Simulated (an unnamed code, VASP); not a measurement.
# Cross-check of BaTiO3 between VASP and the unnamed code

Aim: how closely do two programs agree when they are given the same cell, functional and k mesh? The structure shown is the end of the unnamed-code relaxation below.

Main program and level: unnamed code; plane waves, with VASP 6.6.1 beside it; PBEsol.

## Step 1: The starting structure

The structure is cubic, space group Pm-3m (No. 221). Conventional cell: a = 4.001 Å, b = 4.001 Å, c = 4.001 Å, α = 90.00°, β = 90.00°, γ = 90.00°. Ba has 12 O at 2.83 Å nearest. Ti has 6 O at 2.00 Å nearest. Nearest to O lie 2 Ti at 2.00 Å and 4 Ba at 2.83 Å. Farther neighbours and most contacts between anions are not listed.

Coordinates:

```cif
data_structure
_symmetry_space_group_name_H-M 'P 1'
_symmetry_Int_Tables_number 1
_cell_length_a 4.0010
_cell_length_b 4.0010
_cell_length_c 4.0010
_cell_angle_alpha 90.000
_cell_angle_beta 90.000
_cell_angle_gamma 90.000
_cell_volume 64.05
loop_
_atom_site_label
_atom_site_type_symbol
_atom_site_fract_x
_atom_site_fract_y
_atom_site_fract_z
_atom_site_occupancy
Ba1 Ba 0.00000 0.00000 0.00000 1
Ti2 Ti 0.50000 0.50000 0.50000 1
O3 O 0.50000 0.50000 0.00000 1
O4 O 0.50000 0.00000 0.50000 1
O5 O 0.00000 0.50000 0.50000 1
```

## Step 2: unnamed code: relaxation, PBEsol

The unnamed code runs on its PAW soft_1 files.

This run makes the geometry at which the two programs are then compared.

Contents of input.yaml:

```yaml
crystal:
  lattice:
    - [3.9700050395, 0.0, 0.0]
    - [0.0, 3.9700050395, 0.0]
    - [0.0, 0.0, 3.9700050395]
  atoms:
    - { symbol: Ba, position: [0.0, 0.0, 0.0] }
    - { symbol: Ti, position: [0.5, 0.5, 0.5] }
    - { symbol: O, position: [0.5, 0.5, 0.0] }
    - { symbol: O, position: [0.5, 0.0, 0.5] }
    - { symbol: O, position: [0.0, 0.5, 0.5] }
kpoints:
  mp_grid: { grid: [7, 7, 7] }
scf:
  occupations: { method: fermi_dirac, width: 0.02 }
hamiltonian:
  xc: pbesol
  pseudopotentials: { kind: paw, paw: { folder: soft_1 }, xc_functional: pbe }
basis:
  ecutwfc: 600
output:
  forces: true
  stress: true
  write_density: true
  write_potential: true
  elf: true
  volumetric_format: npy
relax:
  f_tol: 0.005
  max_steps: 70
  cell: { stress_tol: 0.02, p_target: -4 }
```

Launch:

```
dft run input.yaml --threads 3 --pin off --max-ram 5120MiB --backend cpu --events-out ev --progress --plain --runs-dir out
```

Numbers of over 12 decimals in the logs are rounded to 6 here.

What it wrote:

```text
Engine: dft, x86_64-unknown-linux-gnu
Pseudopotentials: kind: paw
Pseudopotential: Ba, paw, valence charge 10, recommended cutoff 420 eV (normal), soft_1/Ba.paw
Pseudopotential: Ti, paw, valence charge 12, recommended cutoff 420 eV (normal), soft_1/Ti.paw
Pseudopotential: O, paw, valence charge 6, recommended cutoff 420 eV (normal), soft_1/O.paw
Functional definition: PBEsol
  exchange = pbesol_x
  correlation = pbesol_c
Crystal: 5 atoms, lattice volume = 62.571 Å³
Basis set: ecut = 600 eV, 2103 PW (Γ), exchange–correlation on 64×64×64 points (8 copies of the dense FFT grid, shifted against one another)
Bands: 25, of which v1, the nominal top of the filled ones, is band 20 counted from 1 (19 counted from 0)
Symmetry: 48 space group operations
Space group: Pm-3m (ITA 221), of the structure as read, at distance tolerance 4.0e-5 Å
k-points: 20 of 343
Non-local potential: Ba, projectors of the file, l = 0: 3, l = 1: 2, l = 2: 2, l = 3: 2
Non-local potential: Ti, projectors of the file, l = 0: 3, l = 1: 2, l = 2: 3, l = 3: 1
Non-local potential: O, projectors of the file, l = 0: 2, l = 1: 2, l = 2: 1
PAW form: soft (Blöchl's): semilocal exchange-correlation on the pseudo side does not see the compensation charge
PAW frozen core: Ba, regenerated for the run's functional, and the local potential with it (the file was generated under x = pbe(κ = 0.804, μ = 0.219515), c = pbe(β = 0.066725))
PAW frozen core: Ti, regenerated for the run's functional, and the local potential with it (the file was generated under x = pbe(κ = 0.804, μ = 0.219515), c = pbe(β = 0.066725))
PAW frozen core: O, regenerated for the run's functional, and the local potential with it (the file was generated under x = pbe(κ = 0.804, μ = 0.219515), c = pbe(β = 0.066725))
PAW one-centre angular grid: Ba, 194 points (default); XC on 64 Gauss nodes
PAW one-centre angular grid: Ti, 590 points (default); XC on 64 Gauss nodes
PAW one-centre angular grid: O, 110 points (default); XC on 64 Gauss nodes
Initial density: superposition of atomic densities (chi_scale 0.1, normalization cell, long waves kept (reshape's long-wave potential 0.00 eV rms))
Initial wavefunctions: pseudopotential atomic-orbital guess
Functional: x = pbesol(κ = 0.804, μ = 0.123457), c = pbesol(β = 0.046)
SCF iter   1: F=—  HF=-10028.087689 eV  |F-HF|=—  |Δ(HF+E_count)|=         —  Δρ=5.63e-2  dr2=2.11e0  ethr=3.10e-3  ⟨swp⟩=8.2  Hψ=2577  notcnv=0
preconditioner: auto → Resta (q_TF=auto, 2.532 Å⁻¹)  ε∞=5.9  [insulator: Δε(μ)=2.292 eV  Ē_g=11.627 eV  σ=0.020 eV  W_gap=1.00  n_scr=18 (ndim 8)  ℏωp=25.7 eV  f_vac=0.000  D(μ)=0.00/eV (n_scr^D=0)  ε∞_Penn≈5.9]
SCF iter   2: F=—  HF=-10027.746636 eV  |F-HF|=—  |Δ(HF+E_count)|=   3.41e-1  Δρ=2.65e-2  dr2=6.65e-1  ethr=3.10e-3  ⟨swp⟩=2.1  Hψ=899  notcnv=0  defer=20
SCF iter   3: F=—  HF=-10027.649403 eV  |F-HF|=—  |Δ(HF+E_count)|=   9.72e-2  Δρ=7.62e-3  dr2=5.47e-2  ethr=1.66e-3  ⟨swp⟩=2.6  Hψ=855  notcnv=0  defer=20
SCF iter   4: F=—  HF=-10027.637902 eV  |F-HF|=—  |Δ(HF+E_count)|=   1.15e-2  Δρ=1.93e-3  dr2=1.96e-3  ethr=1.37e-4  ⟨swp⟩=2.2  Hψ=884  notcnv=0  defer=20
SCF iter   5: F=—  HF=-10027.638274 eV  |F-HF|=—  |Δ(HF+E_count)|=   3.72e-4  Δρ=4.14e-4  dr2=8.76e-5  ethr=4.90e-6  ⟨swp⟩=2.2  Hψ=853  notcnv=0  defer=20
SCF iter   6: F=—  HF=-10027.638343 eV  |F-HF|=—  |Δ(HF+E_count)|=   6.92e-5  Δρ=7.21e-5  dr2=3.08e-6  ethr=2.19e-7  ⟨swp⟩=2.0  Hψ=827  notcnv=0  defer=20
SCF iter   7: F=-10027.638344 eV  HF=-10027.638344 eV  |F-HF|=2.14e-8  |Δ(HF+E_count)|=   7.35e-7  Δρ=1.20e-5  dr2=7.90e-8  ethr=2.50e-10  ⟨swp⟩=6.5  Hψ=3311  notcnv=0
SCF 1 converged in 7 iterations: F = -10027.638344 eV  dr2 = 7.90e-8
  greatest PAW one-centre occupation: 0.998 electrons in one spin orbital (limit 2), on the Ti atom at site 1 (counted from 0), in its partial waves of l = 0
relax step   1: F+E_penalty+E_count = -10027.63834390 eV  Δ(F+E_penalty+E_count) = +0.000e0 eV  max|allowed force component| = 1.208e-28 eV/Å  Δτ_max = 0.0000 Å  P = -0.010 GPa  Ω = 62.571 Å³  (7 SCF iters, dr2 threshold 1.00e-7 eV, accepted)
[...]
relax step   2: F+E_penalty+E_count = -10027.62018406 eV  Δ(F+E_penalty+E_count) = +1.816e-2 eV  max|allowed force component| = 8.236e-29 eV/Å  Δτ_max = 0.0000 Å  P = -3.915 GPa  Ω = 64.014 Å³  energy of the carried Pulay correction = -1.097e-4 eV  (6 SCF iters, dr2 threshold 5.00e-7 eV, accepted)
[...]
relax step   3: F+E_penalty+E_count = -10027.61939008 eV  Δ(F+E_penalty+E_count) = +7.940e-4 eV  max|allowed force component| = 5.196e-29 eV/Å  Δτ_max = 0.0000 Å  P = -3.996 GPa  Ω = 64.046 Å³  energy of the carried Pulay correction = -1.121e-4 eV  (6 SCF iters, accepted)
[...]
relax step   4: F+E_penalty+E_count = -10027.61950316 eV  Δ(F+E_penalty+E_count) = -1.131e-4 eV  max|allowed force component| = 6.542e-29 eV/Å  Δτ_max = 0.0000 Å  P = -3.995 GPa  Ω = 64.046 Å³  stress off target by 4.73e-3 GPa  SCF on the basis re-selected at this cell (its energy is not comparable with the rows above)  (8 SCF iters)
basis re-selected at this cell: Δ(F+E_penalty+E_count) = -1.131e-4 eV, ΔP = +0.001 GPa vs the last step (what re-selecting the basis moved, of the pressure what is left beyond the Pulay correction that the steps carried, after the strain that the cell walked since its last selection, with what the two solves' SCF thresholds leave and, on support functions, any second-order correction that the steps lacked; it is no m [...]
SCF converged after 8 iterations
Free energy (F): -10027.619503 eV
Harris-Foulkes:  -10027.619503 eV  (|F-HF|=5.46e-12)
Internal energy: -10027.619503 eV  (E = F + TS)
E sigma→0 (E₀):  -10027.619503 eV
Fermi energy:    11.008006 eV
--- Per-component energies (eV) ---
  E_band       = -144.704543
  E_kinetic    = 942.871679
  E_local      = -2167.630951  (includes V_loc(G=0)·N_el)
  E_nonlocal   = 310.638688
  E_hartree    = 829.731766
  E_xc         = -526.904506
  E_vxc        = -549.380934  (∫ρ·V_xc dr)
  E_paw        = -6594.765622  (= ΣΔE_a)
  E_vpaw       = -340.667111  (= ΣTr[D̂ρ^β])
  E_aug_tail   = 0.000553  (compensation charges beyond the density's cutoff)
  E_ewald      = -2821.957797
  E_core_change = 0.396686  (= ΣΔE_core)
  E_smearing   = -0.000000  (= −TS)
  E_closure    = -0.000000  (closes the sum)
  Σ components = -10027.619503   (vs F -10027.619503, Δ=0.00e0)
--- Forces (eV/Å), atoms counted from 1 ---
  atom   1  Ba     0.00000000    -0.00000000    -0.00000000
  atom   2  Ti    -0.00000000    -0.00000000     0.00000000
  atom   3  O      0.00000000     0.00000000     0.00000000
  atom   4  O     -0.00000000    -0.00000000     0.00000000
  atom   5  O      0.00000000    -0.00000000     0.00000000
  max |Σ_I F_I| component: 1.15e-28 eV/Å
--- Stress (GPa, compression-positive) ---
       -3.995268       0.000000      -0.000000
       -0.000000      -3.995268       0.000000
       -0.000000       0.000000      -3.995268
  P = ⅓ Tr σ = -3.9953 GPa (-39.953 kbar)
--- Band table (eV; the first three rows and the last of 20) ---
  k-point 0: bands = [... 16 lower, 9.0130, 10.0433, 10.0433, 10.0433, 11.9132, 11.9132, 11.9132, 14.1562, ... 1 higher]
  k-point 1: bands = [... 16 lower, 8.8434, 9.5440, 9.8963, 9.8963, 11.9375, 12.3213, 12.3213, 14.1574, ... 1 higher]
  k-point 2: bands = [... 16 lower, 8.5058, 8.7485, 9.6500, 9.6500, 11.9935, 13.0745, 13.0745, 14.1596, ... 1 higher]
  k-point 19: bands = [... 16 lower, 7.7763, 10.0002, 10.0002, 10.0782, 14.2751, 14.2751, 14.2751, 17.1119, ... 1 higher]
--- Relaxed structure (3 steps of the walk, 3 accepted, 1 SCFs on fresh bases) ---
  F+E_penalty+E_count = -10027.61950316 eV   max|allowed force component| = 6.542e-29 eV/Å   (the final SCF, on the basis selected at the relaxed cell)
  cell:  # Å, volume = 64.0460 Å³
    - [4.000958, 0, 0]
    - [0, 4.000958, 0]
    - [0, 0, 4.000958]
  atoms:
    - { symbol: Ba, position: [0, 0, 0] }
    - { symbol: Ti, position: [0.500000, 0.500000, 0.500000] }
    - { symbol: O, position: [0.500000, 0.500000, 0] }
    - { symbol: O, position: [0.500000, 0, 0.500000] }
    - { symbol: O, position: [0, 0.500000, 0.500000] }
```

Together with a second run for the bands (not shown), it took 15 s on 3 threads of Intel Xeon at 2.80GHz (Skylake/Cascade Lake), shared host.

## Step 3: VASP: single point, PBEsol, pair 1

The same cell, functional, mesh and smearing now go to VASP, with its own data sets.

Lines of VASP's logs that name or quote its potential files are left out.

Contents of INCAR:

```
SYSTEM = BaTiO3
PREC = Accurate
ENCUT = 600
EDIFF = 1E-06
NELM = 120
ISMEAR = -1
SIGMA = 0.02
LREAL = .FALSE.
ALGO = Normal
GGA = PS
NBANDS = 26
LASPH = .TRUE.
LORBIT = 11
LWAVE = .FALSE.
LCHARG = .FALSE.
ISIF = 2
GGA_COMPAT = .FALSE.
EFERMI = MIDGAP
KPAR = 2
```

Contents of POSCAR:

```
BaTiO3
1.0
    4.0009582228      0.0000000000      0.0000000000
    0.0000000000      4.0009582228      0.0000000000
    0.0000000000      0.0000000000      4.0009582228
Ba Ti O
1 1 3
Direct
    0.0000000000      0.0000000000      0.0000000000
    0.5000000000      0.5000000000      0.5000000000
    0.5000000000      0.5000000000      0.0000000000
    0.5000000000      0.0000000000      0.5000000000
    0.0000000000      0.5000000000      0.5000000000
```

Contents of KPOINTS:

```
Automatic mesh
0
Gamma
7 7 7
0 0 0
```

Potentials, in the order of the species: Ba_sv, Ti_sv and O (PBE family, release 64).

Launch:

```
mpirun -np 2 vasp_std
```

What it wrote:

```text
[banner, memory and clock lines left out]
running    2 mpi-ranks, on    1 nodes
 distrk:  each k-point on    1 cores,    2 groups
 distr:  one band on    1 cores,    1 groups

 POSCAR found type information on POSCAR BaTiO
 POSCAR found :  3 types and       5 ions
|                                                                             |
|               ----> ADVICE to this user running VASP <----                  |
|                                                                             |
|     You enforced a specific xc type in the INCAR file but a different       |
|     [... a line on the potential file left out ...]
|     I HOPE YOU KNOW WHAT YOU ARE DOING!                                     |
|                                                                             |

 LDA part: xc-table for (Slater+PW92), standard interpolation
 POSCAR, INCAR and KPOINTS ok, starting setup
 FFT: planning ... GRIDC
 FFT: planning ... GRID_SOFT
 FFT: planning ... GRID
 WAVECAR not read
 entering main loop
       N       E                     dE             d eps       ncg     rms          rms(c)
DAV:   1     0.474962537889E+03    0.47496E+03   -0.22796E+04  1040   0.185E+03
DAV:   2     0.572322832276E+00   -0.47439E+03   -0.45794E+03  1210   0.482E+02
DAV:   3    -0.496688480788E+02   -0.50241E+02   -0.49477E+02  1430   0.148E+02
DAV:   4    -0.522494681237E+02   -0.25806E+01   -0.25760E+01  1568   0.295E+01
DAV:   5    -0.523269281695E+02   -0.77460E-01   -0.77438E-01  1414   0.399E+00    0.226E+01
DAV:   6    -0.421876048710E+02    0.10139E+02   -0.61809E+01  1546   0.699E+01    0.978E+00
DAV:   7    -0.421383698343E+02    0.49235E-01   -0.97128E+00  1338   0.220E+01    0.642E+00
DAV:   8    -0.419809135736E+02    0.15746E+00   -0.11531E+00  1348   0.984E+00    0.247E+00
DAV:   9    -0.419943557264E+02   -0.13442E-01   -0.22941E-01  1272   0.301E+00    0.103E+00
DAV:  10    -0.419896628143E+02    0.46929E-02   -0.94632E-02  1360   0.219E+00    0.771E-01
DAV:  11    -0.419832165475E+02    0.64463E-02   -0.42531E-02  1518   0.172E+00    0.206E-01
DAV:  12    -0.419825094434E+02    0.70710E-03   -0.31462E-03  1306   0.550E-01    0.550E-02
DAV:  13    -0.419826516368E+02   -0.14219E-03   -0.13519E-03  1448   0.280E-01    0.101E-01
DAV:  14    -0.419824825538E+02    0.16908E-03   -0.78470E-04  1390   0.182E-01    0.237E-02
DAV:  15    -0.419824834504E+02   -0.89658E-06   -0.29571E-05  1252   0.451E-02    0.436E-03
DAV:  16    -0.419824840306E+02   -0.58023E-06   -0.18477E-06   988   0.133E-02
   1 F= -.41982484E+02 E0= -.41982484E+02  d E =-.165436E-20
```

Hardware: 2 MPI ranks of Intel Xeon Platinum 8375C at 2.90GHz (Ice Lake), shared host.

From OUTCAR (step 3):

```text
ion  position               nearest neighbor table
   1  0.000  0.000  0.000-   3 2.83   4 2.83   5 2.83   4 2.83   5 2.83   3 2.83   5 2.83   5 2.83
                             3 2.83   4 2.83   4 2.83   3 2.83   2 3.46   2 3.46   2 3.46   2 3.46
   2  0.500  0.500  0.500-   3 2.00   4 2.00   5 2.00   3 2.00   4 2.00   5 2.00   1 3.46   1 3.46
                             1 3.46   1 3.46   1 3.46   1 3.46   1 3.46   1 3.46
   3  0.500  0.500  0.000-   2 2.00   2 2.00   1 2.83   1 2.83   1 2.83   1 2.83
   4  0.500  0.000  0.500-   2 2.00   2 2.00   1 2.83   1 2.83   1 2.83   1 2.83
   5  0.000  0.500  0.500-   2 2.00   2 2.00   1 2.83   1 2.83   1 2.83   1 2.83

  LATTYP: Found a simple cubic cell.
 ALAT       =     4.0009582228

 Subroutine GETGRP returns: Found 48 space group operations
 (whereof 48 operations were pure point group operations)

The static configuration has the point symmetry O_h .

 Found     20 irreducible k-points:

   k-points           NKPTS =     20   k-points in BZ     NKDIM =     20   number of bands    NBANDS=     26

   dimension x,y,z NGX =    32 NGY =   32 NGZ =   32
   dimension x,y,z NGXF=    64 NGYF=   64 NGZF=   64

   ENCUT  =  600.0 eV  44.10 Ry    6.64 a.u.   7.99  7.99  7.99*2*pi/ulx,y,z

   NELECT =      40.0000    total number of electrons

 k-points in reciprocal lattice and weights: Automatic mesh
   0.00000000  0.00000000  0.00000000       0.003
   0.14285714  0.00000000  0.00000000       0.017
   0.28571429  0.00000000  0.00000000       0.017
   0.42857143  0.00000000  0.00000000       0.017
   0.14285714  0.14285714  0.00000000       0.035
   0.28571429  0.14285714  0.00000000       0.070
   0.42857143  0.14285714  0.00000000       0.070
   0.28571429  0.28571429  0.00000000       0.035
   0.42857143  0.28571429  0.00000000       0.070
[...]
0.42857143  0.42857143  0.28571429       0.070
   0.42857143  0.42857143  0.42857143       0.023

 average (electrostatic) potential at core
       1 -32.7448       2 -76.7986       3 -69.6821       4 -69.6821       5 -69.6821

 E-fermi :   4.5180

 k-point     1 :       0.0000    0.0000    0.0000
  band No.  band energies     occupation
    ...
     16       2.5870      2.00000
     17       2.5870      2.00000
     18       3.5551      2.00000
     19       3.5551      2.00000
     20       3.5551      2.00000
     21       5.3993      0.00000
     22       5.3993      0.00000
     23       5.3993      0.00000
     24       7.6409      0.00000
     25       7.6409      0.00000
    ...

 k-point     2 :       0.1429    0.0000    0.0000
  band No.  band energies     occupation
    ...
     16       2.3542      2.00000
     17       2.3969      2.00000
     18       3.0531      2.00000
     19       3.4078      2.00000
     20       3.4078      2.00000
     21       5.4294      0.00000
     22       5.8164      0.00000
     23       5.8164      0.00000
     24       7.6428      0.00000
     25       8.1803      0.00000
    ...

 k-point     3 :       0.2857    0.0000    0.0000
  band No.  band energies     occupation
    ...
     16       2.0114      2.00000
     17       2.0234      2.00000
     18       2.2514      2.00000
     19       3.1605      2.00000
     20       3.1605      2.00000
     21       5.4992      0.00000
     22       6.5792      0.00000
     23       6.5792      0.00000
     24       7.6461      0.00000
     25       9.0550      0.00000
    ...

  Total       -0.9247126     -0.9247126     -0.9247126     -0.0000000     -0.0000000     -0.0000000
  in kB      -23.1326469    -23.1326469    -23.1326469     -0.0000000     -0.0000000     -0.0000000
  external PRESSURE =     -23.1326469 kB  Pullay stress =       0.0000000 kB

  energy-cutoff  :      600.00
  volume of cell :       64.05
      direct lattice vectors                 reciprocal lattice vectors
     4.000958223  0.000000000  0.000000000     0.249940125  0.000000000  0.000000000
     0.000000000  4.000958223  0.000000000     0.000000000  0.249940125  0.000000000
     0.000000000  0.000000000  4.000958223     0.000000000  0.000000000  0.249940125

 POSITION                                       TOTAL-FORCE (eV/Angst)
 -----------------------------------------------------------------------------------
      0.00000      0.00000      0.00000         0.000000      0.000000      0.000000
      2.00048      2.00048      2.00048         0.000000      0.000000      0.000000
      2.00048      2.00048      0.00000         0.000000      0.000000      0.000000
      2.00048      0.00000      2.00048         0.000000      0.000000      0.000000
      0.00000      2.00048      2.00048         0.000000      0.000000      0.000000
 -----------------------------------------------------------------------------------
    total drift:                                0.000000     -0.000000     -0.000000

  FREE ENERGIE OF THE ION-ELECTRON SYSTEM (eV)
  ---------------------------------------------------
  free  energy   TOTEN  =       -41.9824840306 eV

  energy  without entropy=      -41.9824840306  energy(sigma->0) =      -41.98248403

 total charge
# of ion       s       p       d       tot
------------------------------------------
    1        2.003   5.634   0.338   7.975
    2        2.213   6.275   1.709  10.196
    3        1.555   3.448   0.000   5.003
    4        1.555   3.448   0.000   5.003
    5        1.555   3.448   0.000   5.003
--------------------------------------------------
tot          8.881  22.253   2.046  33.181

[... 3 further parts left out ...]
```

This run has no spin polarisation, so a moment on Ti, if there is one, isn't seen. Harder data sets than Ba_sv exist (the GW ones), and pressures, volumes and forces can shift noticeably with them.

## Step 4: Side by side

Known differences besides the potentials themselves: the unnamed code makes its cores anew for this functional, VASP keeps those of its PBE data sets; the unnamed code's pressure holds a Pulay correction, VASP's none. Total energies have different zeros and are not compared.

Both answers:

| quantity | unnamed code | VASP | difference |
| --- | --- | --- | --- |
| pressure (GPa) | -4.00 | -2.31 | -1.68 |
| gap on the k mesh (eV) | 1.835 | 1.763 | +0.072 |

A gap on the mesh is an upper bound, since the band edges may lie between its points.

## Step 5: unnamed code: relaxation, PBEsol

This run makes the geometry at which the two programs are then compared. The cell compared in this pair holds 60.95 Å³, against 64.05 Å³ for the pair before.

The structure compared here is the end of the unnamed-code relaxation.

input.yaml, as its differences from that of step 2:

```diff
@@ -23,6 +23,2 @@
   stress: true
-  write_density: true
-  write_potential: true
-  elf: true
-  volumetric_format: npy
 relax:
@@ -30,2 +26,2 @@
   max_steps: 70
-  cell: { stress_tol: 0.02, p_target: -4 }
+  cell: { stress_tol: 0.02, p_target: 5 }
```

Launch:

```
dft run input.yaml --threads 3 --pin off --max-ram 5120MiB --backend cpu --events-out ev --progress --plain --runs-dir out
```

What it wrote:

```text
[...]
Crystal: 5 atoms, lattice volume = 62.571 Å³
Basis set: ecut = 600 eV, 2103 PW (Γ), exchange–correlation on 64×64×64 points (8 copies of the dense FFT grid, shifted against one another)
Bands: 25, of which v1, the nominal top of the filled ones, is band 20 counted from 1 (19 counted from 0)
Symmetry: 48 space group operations
[...]
k-points: 20 of 343
[...]
--- Relaxed structure (4 steps of the walk, 4 accepted, 1 SCFs on fresh bases) ---
[...]
cell:  # Å, volume = 60.9533 Å³
    - [3.935492, 0, 0]
    - [0, 3.935492, 0]
    - [0, 0, 3.935492]
  atoms:
    - { symbol: Ba, position: [0, 0, 0] }
    - { symbol: Ti, position: [0.500000, 0.500000, 0.500000] }
    - { symbol: O, position: [0.500000, 0.500000, 0] }
    - { symbol: O, position: [0.500000, 0, 0.500000] }
    - { symbol: O, position: [0, 0.500000, 0.500000] }
[key lines of the parts left out:]
SCF converged after 9 iterations
Free energy (F): -10027.613758 eV
Fermi energy:    11.775890 eV
P = ⅓ Tr σ = 4.9985 GPa (49.985 kbar)
```

Together with a second run for the bands (not shown), it took 16 s on 3 threads of Intel Xeon at 2.80GHz (Skylake/Cascade Lake), shared host.

(Continued in part 2 of 2.)

[Lines on the potential files, build, host, timing and source positions are cut from VASP's logs without a mark.]

[Logs are printed without paths, hosts, clocks, repeated set-up lines and the standing remarks that a program may print on its own settings, such as how far it seeks lower states.]

[Hosts, paths, dates, database ids (printed as entryN), source tags and the programs' standing remarks are cut or masked in the printed files.]

[VASP runs that did not converge can be left out without a line of their own.]
